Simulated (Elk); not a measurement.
Eigenvalues along a path: Cs (fcc type), speed of light × 0.85

```xyz
1
Lattice="0.0000 3.6337 3.6337 3.6337 0.0000 3.6337 3.6337 3.6337 0.0000" Properties=species:S:1:pos:R:3 pbc="T T T"
Cs    0.0000    0.0000    0.0000
```

This is a prototype cell at a chosen volume, and whether it is the ground state is a separate question.

Level of theory: DFT with LDA, with spin–orbit coupling, in Elk 11.2.3 (with local patches); a Γ-centred 9×9×9 k mesh, Fermi–Dirac smearing of 0.082 eV, R·Kmax = 7.5, lmax = 8, sphere radii Cs 2.60 bohr, no spin polarisation. all-electron APW+lo with Dirac cores.

This run: fcc, speed of light scaled by 0.85.

The speed of light is scaled for the sake of the experiment; factors under 1 make relativity stronger than in nature.

Elk adds spin–orbit coupling in a second variation, which leaves splittings of heavy p states low (gaps of thallium halides came out 0.2 eV above those of Dirac's equation). Elk's basis wasn't converged run by run.

Path points, in fractions of the reciprocal vectors: Γ (0.000, 0.000, 0.000), X (0.500, 0.000, 0.500), U (0.625, 0.250, 0.625), K (0.375, 0.375, 0.750), L (0.500, 0.500, 0.500), W (0.500, 0.250, 0.750). The distance column jumps between branches of the path. Levels in eV from the Fermi level; bands 11 to 36, counted from the lowest band of the run. The gap is zero.

```
# k(1/Å) point b11 b12 b13 b14 b15 b16 b17 b18 b19 b20 b21 b22 b23 b24 b25 b26 b27 b28 b29 b30 b31 b32 b33 b34 b35 b36
0.000 Γ -24.78 -24.78 -11.92 -11.92 -9.68 -9.68 -9.68 -9.68 -1.94 -1.94 2.60 2.60 2.60 2.60 2.66 2.66 3.93 3.93 3.93 3.93 5.11 5.11 6.51 6.51 6.59 6.59
0.124 - -24.78 -24.78 -11.92 -11.92 -9.69 -9.69 -9.69 -9.69 -1.85 -1.85 2.46 2.46 2.64 2.64 2.69 2.69 3.71 3.71 3.97 3.97 5.37 5.37 6.47 6.47 6.63 6.63
0.247 - -24.78 -24.78 -11.93 -11.93 -9.73 -9.73 -9.70 -9.70 -1.59 -1.59 2.12 2.12 2.75 2.75 2.82 2.82 3.18 3.18 4.08 4.08 6.00 6.00 6.50 6.50 6.84 6.84
0.371 - -24.77 -24.77 -11.96 -11.96 -9.77 -9.77 -9.72 -9.72 -1.19 -1.19 1.75 1.75 2.58 2.58 2.98 2.98 3.05 3.05 4.25 4.25 6.72 6.72 6.84 6.84 7.05 7.05
0.494 - -24.77 -24.77 -11.98 -11.98 -9.82 -9.82 -9.75 -9.75 -0.71 -0.71 1.43 1.43 2.10 2.10 3.27 3.27 3.38 3.38 4.47 4.47 6.79 6.79 6.98 6.98 7.09 7.09
0.618 - -24.77 -24.77 -12.00 -12.00 -9.86 -9.86 -9.77 -9.77 -0.23 -0.23 1.19 1.19 1.81 1.81 3.66 3.66 3.80 3.80 4.69 4.69 6.03 6.03 6.35 6.35 6.49 6.49
0.741 - -24.76 -24.76 -12.01 -12.01 -9.89 -9.89 -9.78 -9.78 0.08 0.08 1.05 1.05 1.77 1.77 4.12 4.12 4.30 4.30 4.88 4.88 5.27 5.27 5.64 5.64 5.77 5.77
0.865 X -24.76 -24.76 -12.02 -12.02 -9.90 -9.90 -9.79 -9.79 0.18 0.18 1.00 1.00 1.82 1.82 4.45 4.45 4.70 4.70 4.94 4.94 4.95 4.95 5.22 5.22 5.31 5.31
0.966 - -24.76 -24.76 -12.02 -12.02 -9.90 -9.90 -9.79 -9.79 0.23 0.23 1.02 1.02 1.79 1.79 4.08 4.08 4.25 4.25 5.17 5.17 5.30 5.30 5.39 5.39 5.47 5.47
1.068 - -24.76 -24.76 -12.02 -12.02 -9.89 -9.89 -9.80 -9.80 0.39 0.39 1.05 1.05 1.71 1.71 3.62 3.62 3.81 3.81 4.98 4.98 5.55 5.55 5.90 5.90 6.03 6.03
1.170 U -24.76 -24.76 -12.02 -12.02 -9.89 -9.89 -9.80 -9.80 0.63 0.63 0.98 0.98 1.60 1.60 3.39 3.39 3.47 3.47 4.68 4.68 5.88 5.88 6.24 6.24 6.65 6.65
1.700 K -24.76 -24.76 -12.02 -12.02 -9.89 -9.89 -9.80 -9.80 0.63 0.63 0.98 0.98 1.60 1.60 3.39 3.39 3.47 3.47 4.68 4.68 5.88 5.88 6.24 6.24 6.65 6.65
1.814 - -24.76 -24.76 -12.01 -12.01 -9.88 -9.88 -9.79 -9.79 0.67 0.67 0.96 0.96 1.50 1.50 3.15 3.15 3.64 3.64 4.30 4.30 6.21 6.21 6.34 6.34 7.39 7.39
1.929 - -24.77 -24.77 -12.00 -12.00 -9.87 -9.87 -9.77 -9.77 0.19 0.19 1.34 1.34 1.47 1.47 2.99 2.99 3.91 3.91 4.29 4.29 5.81 5.81 6.80 6.80 6.91 6.91
2.044 - -24.77 -24.77 -11.99 -11.99 -9.85 -9.85 -9.75 -9.75 -0.34 -0.34 1.50 1.50 1.77 1.77 2.95 2.95 3.54 3.54 5.05 5.05 5.32 5.32 6.51 6.51 7.09 7.09
2.158 - -24.77 -24.77 -11.97 -11.97 -9.82 -9.82 -9.73 -9.73 -0.85 -0.85 1.64 1.64 2.19 2.19 3.04 3.04 3.23 3.23 4.53 4.53 5.88 5.88 6.71 6.71 6.81 6.81
2.273 - -24.77 -24.77 -11.96 -11.96 -9.77 -9.77 -9.71 -9.71 -1.29 -1.29 1.88 1.88 2.53 2.53 2.97 2.97 3.24 3.24 4.08 4.08 5.92 5.92 6.35 6.35 7.31 7.31
2.387 - -24.78 -24.78 -11.93 -11.93 -9.73 -9.73 -9.69 -9.69 -1.64 -1.64 2.18 2.18 2.67 2.67 2.78 2.78 3.52 3.52 3.89 3.89 5.83 5.83 6.03 6.03 6.88 6.88
2.502 - -24.78 -24.78 -11.92 -11.92 -9.69 -9.69 -9.68 -9.68 -1.86 -1.86 2.48 2.48 2.63 2.63 2.68 2.68 3.80 3.80 3.91 3.91 5.33 5.33 6.33 6.33 6.64 6.64
2.617 Γ -24.78 -24.78 -11.92 -11.92 -9.68 -9.68 -9.68 -9.68 -1.94 -1.94 2.60 2.60 2.60 2.60 2.66 2.66 3.93 3.93 3.93 3.93 5.11 5.11 6.51 6.51 6.59 6.59
2.741 - -24.78 -24.78 -11.92 -11.92 -9.70 -9.70 -9.68 -9.68 -1.85 -1.85 2.45 2.45 2.64 2.64 2.69 2.69 3.84 3.84 3.85 3.85 5.36 5.36 6.24 6.24 6.77 6.77
2.866 - -24.78 -24.78 -11.93 -11.93 -9.74 -9.74 -9.69 -9.69 -1.59 -1.59 2.10 2.10 2.71 2.71 2.77 2.77 3.70 3.70 3.73 3.73 5.50 5.50 6.23 6.23 7.34 7.34
2.991 - -24.77 -24.77 -11.96 -11.96 -9.79 -9.79 -9.70 -9.70 -1.20 -1.20 1.74 1.74 2.68 2.68 2.76 2.76 3.77 3.77 3.83 3.83 5.12 5.12 6.95 6.95 7.91 7.91
3.116 - -24.77 -24.77 -11.97 -11.97 -9.84 -9.84 -9.71 -9.71 -0.74 -0.74 1.42 1.42 2.57 2.57 2.64 2.64 4.14 4.14 4.20 4.20 4.85 4.85 6.49 6.49 7.84 7.84
3.241 - -24.77 -24.77 -11.99 -11.99 -9.88 -9.88 -9.72 -9.72 -0.33 -0.33 1.18 1.18 2.46 2.46 2.53 2.53 4.61 4.61 4.68 4.68 4.80 4.80 5.65 5.65 7.00 7.00
3.365 L -24.77 -24.77 -12.00 -12.00 -9.89 -9.89 -9.72 -9.72 -0.14 -0.14 1.08 1.08 2.42 2.42 2.49 2.49 4.89 4.89 4.95 4.95 4.96 4.96 5.18 5.18 6.59 6.59
3.467 - -24.77 -24.77 -12.00 -12.00 -9.89 -9.89 -9.73 -9.73 -0.08 -0.08 1.06 1.06 2.33 2.33 2.51 2.51 4.81 4.81 4.89 4.89 5.07 5.07 5.22 5.22 6.69 6.69
3.569 - -24.77 -24.77 -12.00 -12.00 -9.89 -9.89 -9.75 -9.75 0.11 0.11 1.00 1.00 2.07 2.07 2.65 2.65 4.44 4.44 4.89 4.89 5.05 5.05 5.76 5.76 6.88 6.88
3.671 - -24.76 -24.76 -12.01 -12.01 -9.89 -9.89 -9.77 -9.77 0.41 0.41 0.93 0.93 1.79 1.79 2.82 2.82 4.04 4.04 4.93 4.93 5.08 5.08 6.45 6.45 7.03 7.03
3.773 - -24.76 -24.76 -12.01 -12.01 -9.88 -9.88 -9.79 -9.79 0.75 0.75 0.88 0.88 1.57 1.57 2.77 2.77 4.00 4.00 4.99 4.99 5.12 5.12 6.61 6.61 7.04 7.04
3.875 - -24.76 -24.76 -12.02 -12.02 -9.88 -9.88 -9.81 -9.81 0.80 0.80 1.15 1.15 1.43 1.43 2.46 2.46 4.41 4.41 5.03 5.03 5.15 5.15 5.87 5.87 7.20 7.20
3.977 W -24.76 -24.76 -12.02 -12.02 -9.88 -9.88 -9.82 -9.82 0.78 0.78 1.31 1.31 1.44 1.44 2.25 2.25 4.98 4.98 4.98 4.98 5.15 5.15 5.27 5.27 7.22 7.22
4.085 - -24.76 -24.76 -12.02 -12.02 -9.88 -9.88 -9.81 -9.81 0.65 0.65 1.21 1.21 1.54 1.54 2.51 2.51 4.87 4.87 4.98 4.98 5.20 5.20 5.27 5.27 7.06 7.06
4.193 - -24.76 -24.76 -12.02 -12.02 -9.89 -9.89 -9.80 -9.80 0.41 0.41 1.10 1.10 1.68 1.68 3.11 3.11 4.72 4.72 4.97 4.97 5.23 5.23 5.30 5.30 6.51 6.51
4.301 - -24.76 -24.76 -12.02 -12.02 -9.90 -9.90 -9.79 -9.79 0.24 0.24 1.02 1.02 1.79 1.79 3.87 3.87 4.62 4.62 4.95 4.95 5.22 5.22 5.30 5.30 5.69 5.69
4.409 X -24.76 -24.76 -12.02 -12.02 -9.90 -9.90 -9.79 -9.79 0.18 0.18 1.00 1.00 1.82 1.82 4.45 4.45 4.70 4.70 4.94 4.94 4.95 4.95 5.22 5.22 5.31 5.31
```

Run time: the Elk run behind this took 40 s of wall time on one thread of Arm Neoverse V2. The command was `OMP_NUM_THREADS=1 elk`. The host was shared with other jobs.
